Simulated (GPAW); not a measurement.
Input of a GPAW 26.7.0 run:

File run.py:

```python
import numpy as np
from ase.io import read
from ase.units import Ha
from gpaw import PW
from gpaw.dft import DFT
from gpaw.hubbard import aoom

atoms = read('POSCAR')
atoms.set_initial_magnetic_moments([3.0, 0.0])

def hold(setup, l, U, n_smm):
    """Build the Hubbard potential of this atom from a typed occupation matrix."""
    free = setup.hubbard_u.calculate

    def calculate(setup, D_sii):
        energy, dH_sii = free(setup, D_sii)
        m = 2 * l + 1
        first = np.cumsum([0] + [2 * x + 1 for x in setup.l_j])
        blocks = [slice(first[j], first[j] + m) for j, x in enumerate(setup.l_j) if x == l]
        for s, n_mm in enumerate(n_smm):
            _, V_ii = aoom(D_sii[s], l, setup.l_j, setup.n_j, setup.N0_q)
            for i1 in blocks:
                for i2 in blocks:
                    V_ii[i1, i2] *= U / Ha / 2 * (np.eye(m) - 2 * np.array(n_mm))
            dH_sii[s] = V_ii
        return energy, dH_sii

    setup.hubbard_u.calculate = calculate
    return free

# occupation matrices [spin][m][m'] in real spherical harmonics, m = -l ... l
start = {
    0: [[[0.8372, 0.1275, -0.194, -0.2484, 0.1439],
         [0.1275, 0.1218, 0.2189, -0.082, 0.1899],
         [-0.194, 0.2189, 0.763, -0.2723, 0.1455],
         [-0.2484, -0.082, -0.2723, 0.5228, 0.327],
         [0.1439, 0.1899, 0.1455, 0.327, 0.7552]],
        [[0.0, 0.0, 0.0, 0.0, 0.0],
         [0.0, 0.0, 0.0, 0.0, 0.0],
         [0.0, 0.0, 0.0, 0.0, 0.0],
         [0.0, 0.0, 0.0, 0.0, 0.0],
         [0.0, 0.0, 0.0, 0.0, 0.0]]],
}

dft = DFT(atoms,
          mode=PW(600),
          xc='MGGA_X_R2SCAN+MGGA_C_R2SCAN',
          kpts={'size': (7, 7, 7), 'gamma': True},
          occupations={'name': 'methfessel-paxton', 'order': 0, 'width': 0.05},
          setups={0: ':d,3.0'},
          nbands=16,
          convergence={'density': 0.0001, 'energy': 1e-05},
          maxiter=120,
          symmetry={'point_group': False},
          converge=False,
          txt='gpaw.txt')
free = {a: hold(dft.setups[a], l, 3, start[a]) for a, l in {0: 2}.items()}
dft.converge(steps=11)
for a, calculate in free.items():
    dft.setups[a].hubbard_u.calculate = calculate
dft.converge()
print(f'Energy: {dft.calculate_energy():.6f} eV')
print('Forces (eV/A):')
print(dft.calculate_forces().round(4))
print('Stress (eV/A^3):', dft.calculate_stress().round(6))
print('Moments:', dft.magmoms()[1][:, 2].round(3))
dft.write_converged()
dft.write_gpw_file('gs.gpw')
for a, l in {0: 2}.items():
    setup = dft.setups[a]
    for s, D_ii in enumerate(dft.density.D_asii[a]):
        n_mm = aoom(D_ii, l, setup.l_j, setup.n_j, setup.N0_q)[0]
        print(f'atom {a} spin {s} trace {n_mm.trace():.4f} eigenvalues', *np.linalg.eigvalsh(n_mm).round(3))
        np.savetxt(f'occupation-{a}-{s}.dat', n_mm, fmt='%8.4f')
```

File POSCAR:

```
CrN
1.0
    2.8962474667      0.0000000000      0.0000000000
   -1.4481237334      2.5082238818      0.0000000000
    0.0000000000      0.0000000000      2.8265940400
Cr N
1 1
Direct
    0.0000000000      0.0000000000      0.0000000000
    0.6666666667      0.3333333333      0.5000000000
```

Potentials or basis: GPAW PAW data sets (gpaw-data 1.2.1), pw.

Launch:

```bash
$ OMP_NUM_THREADS=1 python run.py
```

**Question.** What does it give for the band gap on the k mesh?

**Answer.** None (metal or under the smearing width).

**Question.** Predict the site moments.

**Answer.** Cr +3.27; N -0.26 μB.

Eigenvalues of the final occupation matrices:
| site | spin | trace | eigenvalues |
| --- | --- | --- | --- |
| atom 1  | 1 | 4.38 | 0.56 0.56 1.06 1.06 1.13 |
| atom 1  | 2 | 0.33 | 0.03 0.04 0.04 0.11 0.11 |

Caveat: the cutoff is short for stress and forces, so pressures can be off by a GPa or more; the occupation matrix was held by a function in the script for the first cycles and then freed; the end state hangs on it; the PAW data sets were made with another functional, which shifts forces and pressure a little; a cell with one magnetic atom can't hold antiferromagnetic order, which such compounds often take. The state reached can hang on the start; a lower one may exist.

Time and hardware: the GPAW run behind this (2 atoms in its input) took 18 min of wall time on one thread of Intel Xeon at 2.7 GHz. The host was shared with other jobs, which can slow a run.
